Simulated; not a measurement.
This trial cell of TiTe₂As₅ was written down by chemical analogy (P-3m1, No. 164). Its size is a guess.

```cif
data_structure
_symmetry_space_group_name_H-M 'P 1'
_symmetry_Int_Tables_number 1
_cell_length_a 3.7800
_cell_length_b 3.7800
_cell_length_c 30.9000
_cell_angle_alpha 90.000
_cell_angle_beta 90.000
_cell_angle_gamma 120.000
_cell_volume 382.36
loop_
_atom_site_label
_atom_site_type_symbol
_atom_site_fract_x
_atom_site_fract_y
_atom_site_fract_z
_atom_site_occupancy
Ti1 Ti 0.33333 0.66667 0.27830 1
Ti2 Ti 0.66667 0.33333 0.72170 1
Te1 Te 0.00000 0.00000 0.22270 1
Te2 Te 0.66667 0.33333 0.33400 1
Te3 Te 0.00000 0.00000 0.77730 1
Te4 Te 0.33333 0.66667 0.66600 1
As1 As 0.00000 0.00000 0.57700 1
As2 As 0.66667 0.33333 0.53660 1
As3 As 0.00000 0.00000 0.42300 1
As4 As 0.33333 0.66667 0.46340 1
As5 As 0.00000 0.00000 0.90680 1
As6 As 0.33333 0.66667 0.86630 1
As7 As 0.00000 0.00000 0.09320 1
As8 As 0.66667 0.33333 0.13370 1
As9 As 0.33333 0.66667 0.02040 1
As10 As 0.66667 0.33333 0.97960 1
```

Theory: DFT PBE, scalar-relativistic, plane waves, PAW. Cutoff 420 eV, Gaussian smearing, Γ-centred meshes. Cell and atoms relax first on a coarse mesh, the cell is then made exact in the group found at 0.06 to 0.08 Å, and last on a converged mesh; the steps can't lower the symmetry of their start. No spin polarisation.

A guess keeps its type if space group and coordination stay and the shape of the cell changes little (axis ratios within about 15 %, angles within 6°); the volume may change.

Question: Will the relaxed cell still be of the starting type?

Answer: It keeps its type. The symmetry stays P-3m1 (No. 164). The volume per atom grows by 6.0 %, from 23.9 to 25.3 Å³. The shortest distance goes from 2.51 Å (As–As) to 2.53 Å (As–As). The ratio c/a of the conventional cell changes by a factor of 1.09. Counting neighbours within 15 % of an atom's shortest distance, the start has As 3, Te 3, Ti 6 and the end As 3, Te 3, Ti 6.

The last run used a 12×12×1 mesh (in the run's order of axes) for its 16-atom cell and Gaussian smearing of 0.10 eV. Weakly bound directions are ill-defined at this level, which has no dispersion term. Spin–orbit coupling, which can matter for Te, is left out. A structure relaxed within its symmetry needn't be a true minimum.

Wall time of the runs with 16 atoms in the input, where recorded: PBE single point, 3.1 min; PBE cell relaxation (2 runs), 1.8 to 14 min each. They ran on one thread of Arm Neoverse V1. Launch command: `dft run input.yaml --threads 1 --pin off --max-ram 2560MiB --backend cpu --events-out ev --progress --plain --runs-dir out`. Each time covers all that its run computed. The hosts were shared, so the times are rough. The program was a development build.
